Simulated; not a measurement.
# Migration: Mg started in the widest void in zincblende BeS, 65 atoms, charge +2

Theory: DFT, PBEsol, PAW, plane waves.

Command:

```sh
dft run in.yaml --threads 8 --pin off --max-ram 118750MiB --runs-dir r --events-out ev --progress --plain --backend cuda --devices 0,
```

The input less its lattice and atoms:

```yaml
crystal:
  symmetry: { detect: false }
kpoints:
  mp_grid: { grid: [1, 1, 1], shift: [0.25, 0.25, 0.25] }
hamiltonian:
  xc: pbesol
total_charge: 2
scf:
  occupations: { method: fermi_dirac, width: 0.01 }
neb:
  images: 5
  f_tol: 0.06
  max_iterations: 90
  relax_end_points: true
```

First end, relaxed:

```
Be S Mg
1.0
     9.67599    0.00000    0.00000
     0.00000    9.67599    0.00000
     0.00000    0.00000    9.67599
Be S Mg
32 32 1
Direct
  0.99873 0.99954 0.99870
  0.99694 0.99778 0.49872
  0.99694 0.49959 0.99695
  0.99735 0.50380 0.50294
  0.49873 0.99779 0.99695
  0.50296 0.99818 0.50293
  0.50297 0.50380 0.99732
  0.51456 0.51546 0.51461
  0.24594 0.24677 0.99670
  0.23525 0.23619 0.51315
  0.25035 0.75310 0.99693
  0.24651 0.75315 0.50299
  0.75223 0.25121 0.99693
  0.75233 0.24735 0.50299
  0.75028 0.75111 0.99906
  0.75257 0.75342 0.49894
  0.24597 0.99755 0.24591
  0.25039 0.99778 0.75222
  0.23542 0.51405 0.23520
  0.24653 0.50390 0.75229
  0.75227 0.99779 0.25030
  0.75030 0.99992 0.75023
  0.75234 0.50386 0.24649
  0.75262 0.49981 0.75254
  0.99675 0.24676 0.24590
  0.99698 0.25118 0.75224
  0.99698 0.75308 0.25034
  0.99913 0.75108 0.75024
  0.51328 0.23616 0.23539
  0.50305 0.24735 0.75228
  0.50306 0.75313 0.24651
  0.49902 0.75340 0.75256
  0.12404 0.12485 0.12400
  0.11813 0.11892 0.63168
  0.11811 0.63256 0.11809
  0.12458 0.62637 0.62550
  0.63170 0.11894 0.11808
  0.62556 0.12537 0.62552
  0.62555 0.62639 0.12452
  0.63244 0.63325 0.63238
  0.37445 0.37524 0.12146
  0.37523 0.37612 0.62835
  0.37498 0.87565 0.12464
  0.37514 0.87591 0.62518
  0.87485 0.37582 0.12465
  0.87513 0.37594 0.62518
  0.87488 0.87570 0.12458
  0.87510 0.87589 0.62536
  0.37444 0.12234 0.37439
  0.37499 0.12549 0.87482
  0.37524 0.62920 0.37523
  0.37512 0.62604 0.87508
  0.87487 0.12550 0.37494
  0.87488 0.12543 0.87486
  0.87510 0.62604 0.37509
  0.87509 0.62623 0.87506
  0.12150 0.37528 0.37437
  0.12467 0.37584 0.87484
  0.12466 0.87568 0.37496
  0.12460 0.87570 0.87485
  0.62838 0.37608 0.37524
  0.62521 0.37596 0.87506
  0.62521 0.87594 0.37507
  0.62539 0.87592 0.87505
  0.37507 0.37593 0.37507
```

The last end differs by the jump below and was relaxed too.

Atom 65 (Mg) jumps. The converged band:

| image | path length (Å) | energy (eV) | x of the mover (Å) | y (Å) | z (Å) |
| --- | --- | --- | --- | --- | --- |
| 0 | 0.00 | 0.000 | 3.629 | 3.638 | 3.629 |
| 1 | 0.46 | 0.298 | 3.454 | 3.462 | 3.454 |
| 2 | 0.93 | 1.045 | 3.216 | 3.224 | 3.216 |
| 3 | 1.39 | 1.457 | 2.958 | 2.966 | 2.958 |
| 4 | 1.79 | 1.189 | 2.738 | 2.746 | 2.738 |
| 5 | 2.18 | 0.768 | 2.545 | 2.553 | 2.545 |
| 6 | 2.58 | 0.617 | 2.412 | 2.420 | 2.411 |

Highest image (3):

```xyz
65
Lattice="9.6760 0.0000 0.0000 0.0000 9.6760 0.0000 0.0000 0.0000 9.6760" Properties=species:S:1:pos:R:3 pbc="T T T"
Be    0.0129    0.0209    0.0126
Be    9.6340    9.6420    4.8279
Be    9.6340    4.8362    9.6337
Be    9.5741    4.9598    4.9515
Be    4.8282    9.6420    9.6337
Be    4.9518    9.5820    4.9515
Be    4.9518    4.9598    9.5737
Be    4.8305    4.8385    4.8302
Be    2.4137    2.4217    9.5984
Be    2.3237    2.3320    5.1391
Be    2.4234    7.2893    9.6374
Be    2.4008    7.2722    4.8502
Be    7.2813    2.4314    9.6374
Be    7.2642    2.4087    4.8502
Be    7.2752    7.2831    9.6617
Be    7.2435    7.2515    4.8404
Be    2.4138    9.6068    2.4134
Be    2.4234    9.6458    7.2810
Be    2.3241    5.1475    2.3233
Be    2.4008    4.8585    7.2639
Be    7.2813    9.6457    2.4231
Be    7.2752    9.6700    7.2748
Be    7.2642    4.8585    2.4004
Be    7.2435    4.8488    7.2432
Be    9.5988    2.4217    2.4134
Be    9.6378    2.4314    7.2810
Be    9.6378    7.2893    2.4231
Be    9.6620    7.2831    7.2748
Be    5.1395    2.3317    2.3237
Be    4.8505    2.4088    7.2639
Be    4.8505    7.2722    2.4004
Be    4.8408    7.2515    7.2431
S     1.2640    1.2720    1.2636
S     1.1248    1.1328    6.1279
S     1.1248    6.1362    1.1245
S     1.2105    6.0861    6.0778
S     6.1282    1.1328    1.1245
S     6.0781    1.2185    6.0778
S     6.0781    6.0861    1.2102
S     6.0284    6.0364    6.0280
S     3.7042    3.7123    1.0206
S     3.6181    3.6261    6.0533
S     3.6336    8.4607    1.1967
S     3.6288    8.4546    6.0621
S     8.4527    3.6416    1.1968
S     8.4466    3.6368    6.0621
S     8.4831    8.4911    1.2059
S     8.4494    8.4574    6.0513
S     3.7043    1.0289    3.7039
S     3.6336    1.2051    8.4524
S     3.6181    6.0616    3.6178
S     3.6288    6.0705    8.4462
S     8.4527    1.2051    3.6333
S     8.4831    1.2143    8.4828
S     8.4466    6.0704    3.6285
S     8.4494    6.0596    8.4491
S     1.0210    3.7122    3.7040
S     1.1971    3.6416    8.4523
S     1.1971    8.4607    3.6333
S     1.2063    8.4911    8.4828
S     6.0536    3.6261    3.6178
S     6.0625    3.6368    8.4463
S     6.0625    8.4546    3.6285
S     6.0516    8.4574    8.4491
Mg    2.9580    2.9660    2.9576
```

Task: What are the barriers forward and back?

Result: 1.457 eV forward and 0.840 eV back, at the single k point (¼, ¼, ¼) without its symmetry partners and without charge corrections. The two differ because the ends are different sites or relaxed into different distortions; from the lower end the barrier is the larger one. The one k point singles out an axis, so the ends can be distorted along it and jumps that symmetry makes equal can differ. The highest image climbed; that it is a first-order saddle isn't proved.

Time: 23 s of wall time on one NVIDIA GB300 with 8 processor threads, on a host shared with other runs; peak host memory 2.2 GiB.
